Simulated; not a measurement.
Here is an unrelaxed guess for Zn4S3O.

```xyz
8
Lattice="3.6587 -5.1742 0.0000 3.6587 5.1742 0.0000 0.0000 0.0000 3.6587" Properties=species:S:1:pos:R:3 pbc="T T T"
Zn    3.6587    2.5871    0.0000
Zn    1.8293    0.0000    1.8293
Zn    5.4880    0.0000    1.8293
Zn    3.6587   -2.5871    0.0000
S     1.8293    2.5871    1.8293
S     1.8293   -2.5871    1.8293
S     3.6587    0.0000    0.0000
O     0.0000    0.0000    0.0000
```

The calculation used DFT PBE, scalar-relativistic, plane waves, PAW. Settings: cutoff 420 eV, Γ-centred mesh 4×4×6 on the computed 8-atom cell, Gaussian smearing of 0.10 eV; no spin polarisation.

The zero of energy is the elements' standard structures at the same level (O₂ as a molecule); no fitted shifts are applied.

Task: Estimate its pressure, forces and energy as it stands.

Result: The pressure is -9.5 GPa (the mean over three directions, positive in compression), the largest force is 0.87 eV/Å, and the energy is −0.47 eV/atom against the elements. The shortest distance is 2.59 Å.

Task: Is it a good guess?

Result: A fair one: relaxing gains about 0.11 eV/atom (the start's value is from the coarse mesh, so the gain is rough) in 15 ionic steps and ends at −0.58 eV/atom on the finer mesh. The symmetry stays Cmmm (No. 65). The volume per atom shrinks by 12.7 %, from 17.3 to 15.1 Å³. The shortest distance goes from 2.59 Å (Zn–O and Zn–S) to 2.13 Å (Zn–O). Conventional cell: a = 7.039 Å, b = 9.656 Å, c = 3.557 Å. Around Zn on a site of symmetry m2m lie 1 O at 2.13 Å, 4 S at 2.52 Å and 1 S at 2.70 Å; around S on a site of symmetry 2/m lie 6 Zn at 2.41–2.52 Å; around O lie 2 Zn at 2.13 Å and 4 Zn at 2.51 Å; 2 more sites not described.

The last run used an 8×8×10 mesh (in the run's order of axes) for its 8-atom cell and Gaussian smearing of 0.10 eV. The reference form of S is held partly by dispersion forces, which this level lacks. The relaxation can't lower the symmetry of the start, and the grade says only how near the guess is to its own end. Symmetry constrained the relaxation, so the result can be a saddle point. Another cell of Zn4S3O relaxed alike, in P-4m2, lies 0.33 eV/atom lower, so this cell isn't the stable form at this level.

Wall time of the runs with 8 atoms in the input, where recorded: PBE single point (3 runs), 3.4 to 14 s each; PBE cell relaxation (3 runs), 33 to 62 s each. They ran on one thread of AMD EPYC 9R45 (Zen 5). Launch command: `dft run input.yaml --threads 1 --pin off --max-ram 2560MiB --backend cpu --events-out ev --progress --plain --runs-dir out`. The times give a sense of scale, and aren't a controlled comparison. The hosts were shared with other jobs. The program was a development build.
